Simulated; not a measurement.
A free-standing chair-type functionalised monolayer of CCHF, relaxed with r2SCAN in a PAW code. The sheet's in-plane cell has a = 2.556 Å, b = 2.556 Å (γ = 120.0°), and its outermost atoms lie 2.94 Å apart along the normal. C has 1 H at 1.10 Å and 3 C at 1.55 Å; C has 1 F at 1.36 Å and 3 C at 1.55 Å; H has 1 C at 1.10 Å; F has 1 C at 1.36 Å.

The axes x, y and z are those of this cell:
```xyz
4
Lattice="2.5556 0.0000 0.0000 -1.2778 2.2132 0.0000 0.0000 0.0000 29.2929" Properties=species:S:1:pos:R:3 pbc="T T F"
C     0.0000    1.4755   10.2634
C     1.2778    0.7377    9.7883
H     0.0000    1.4755   11.3617
F     1.2778    0.7377    8.4238
```
The sheet repeats along a and b alone.

Unstrained: The PBE gap is direct at Γ: 2.574 eV. The r2SCAN gap is direct at Γ: 3.177 eV. With HSE06 the gap is 3.652 eV and direct, at Γ. Meshes: PBE 12×12×1, r2SCAN 12×12×1, HSE06 9×9×1. Strains are changes of length per length, and xy shears are angles. After each strain the atoms were relaxed again with r2SCAN within the symmetry that the strain leaves, so tilts or polar shifts that break it weren't tested; points keep the names that they have in the unstrained zone. Note: simulated data, non-magnetic, for a generated structure that need not be the stable one.

(1) Apply in-plane biaxial +2.0 %. How far does the gap move, against the unstrained cell?

(2) Estimate what in-plane biaxial -2.5 % does to the gap.

(3) Estimate what uniaxial -1.0 % along x, other directions held does to the gap.

(4) Apply xy shear, engineering strain (angle) +0.5 %. How far does the gap move, against the unstrained cell?

(5) Order the strained cells by their HSE06 gap, smallest first.
A. xy shear, engineering strain (angle) +0.5 %
B. uniaxial -1.0 % along x, other directions held
C. in-plane biaxial +2.0 %
D. in-plane biaxial -2.5 %

## Answers

(1) PBE: the gap goes from 2.574 to 2.819 eV (+0.245 eV). r2SCAN: the gap goes from 3.177 to 3.430 eV (+0.253 eV). HSE06: the gap goes from 3.652 to 3.877 eV (+0.225 eV). The r2SCAN energy rises by 9.5 meV an atom.

(2) PBE: the gap goes from 2.574 to 2.221 eV (-0.353 eV). r2SCAN: the gap goes from 3.177 to 2.810 eV (-0.367 eV). HSE06: the gap goes from 3.652 to 3.318 eV (-0.334 eV). The r2SCAN energy rises by 16.8 meV an atom.

(3) PBE: the gap goes from 2.574 to 2.480 eV (-0.094 eV). r2SCAN: the gap goes from 3.177 to 3.079 eV (-0.098 eV). HSE06: the gap goes from 3.652 to 3.562 eV (-0.090 eV). The r2SCAN energy rises by 1.2 meV an atom.

(4) PBE: the gap goes from 2.574 to 2.562 eV (-0.012 eV). r2SCAN: the gap goes from 3.177 to 3.163 eV (-0.014 eV). HSE06: the gap goes from 3.652 to 3.639 eV (-0.013 eV). The r2SCAN energy rises by 0.1 meV an atom.

(5) D (3.32 eV), B (3.56 eV), A (3.64 eV), C (3.88 eV).

The meshes of the hybrids are coarse, so their gaps aren't converged to the digits shown.

For some runs the program warns that the potential is rough where the density is thin, which bears on empty states near the vacuum.

Wall times with 4 atoms in the input: PBE single point (5 runs), 2.4 to 8.3 s each; r2SCAN single point (5 runs), 4.4 to 14 s each; HSE06 single point (5 runs), 55 s to 5.4 min each. They ran on 4 threads of Arm Neoverse V2. Launch command: `dft run input.yaml --threads 4 --pin off --max-ram 5529MiB --backend cpu --events-out ev --progress --plain --runs-dir out`. This isn't a like-for-like benchmark. The hosts were shared with other jobs. The program was a development build.
